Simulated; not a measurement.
**Li2O (Fm-3m): G0W0 and the starting functional**

```cif
data_structure
_symmetry_space_group_name_H-M 'P 1'
_symmetry_Int_Tables_number 1
_cell_length_a 3.1525
_cell_length_b 3.1525
_cell_length_c 3.1525
_cell_angle_alpha 60.000
_cell_angle_beta 60.000
_cell_angle_gamma 60.000
_cell_volume 22.15
loop_
_atom_site_label
_atom_site_type_symbol
_atom_site_fract_x
_atom_site_fract_y
_atom_site_fract_z
_atom_site_occupancy
O1 O 0.00000 0.00000 0.00000 1
Li1 Li 0.25000 0.25000 0.25000 1
Li2 Li 0.75000 0.75000 0.75000 1
```

Held fixed:

```yaml
datasets: soft PAW set, first generation
k_mesh: 4×4×4
empty_bands: 143
response_cutoff: 200 eV
frequencies: contour deformation
q_→_0_term: analytic weight of Carrier, Rohra and Görling
band_sums: cut at the band count
```

The gap is read from Γ to k = (0, -0.5, -0.5), linearised, between the Kohn-Sham band edges among the points solved. ε∞ is the electronic dielectric constant on this mesh. Wave cutoffs: 420, 500 eV in the order of the table.

| orbitals | KS gap (eV) | G0W0 gap (eV) | ε∞ |
| --- | --- | --- | --- |
| PBE | 5.19 | 7.58 | 2.8 |
| r²SCAN | 5.93 | 7.96 | 2.5 |

The Kohn-Sham gaps spread over 0.73 eV and the G0W0 gaps over 0.38 eV, so the dependence on the start shrinks but stays.

Soft PAW datasets can miss an all-electron G0W0 gap by more than 5 %. The cell is a model at fixed atoms and needn't be the relaxed known crystal. The PAW or pseudopotential files were made with PBE. Points k are given in fractions of the reciprocal vectors. The mesh is coarse, so these are values at the stated settings, not converged ones. Band sums or response are cut, so the gap isn't at its basis limit. The gap is read on the mesh, and the crystal's band edges can lie off it. With r²SCAN or HSE06 the Kohn-Sham levels are generalised ones.
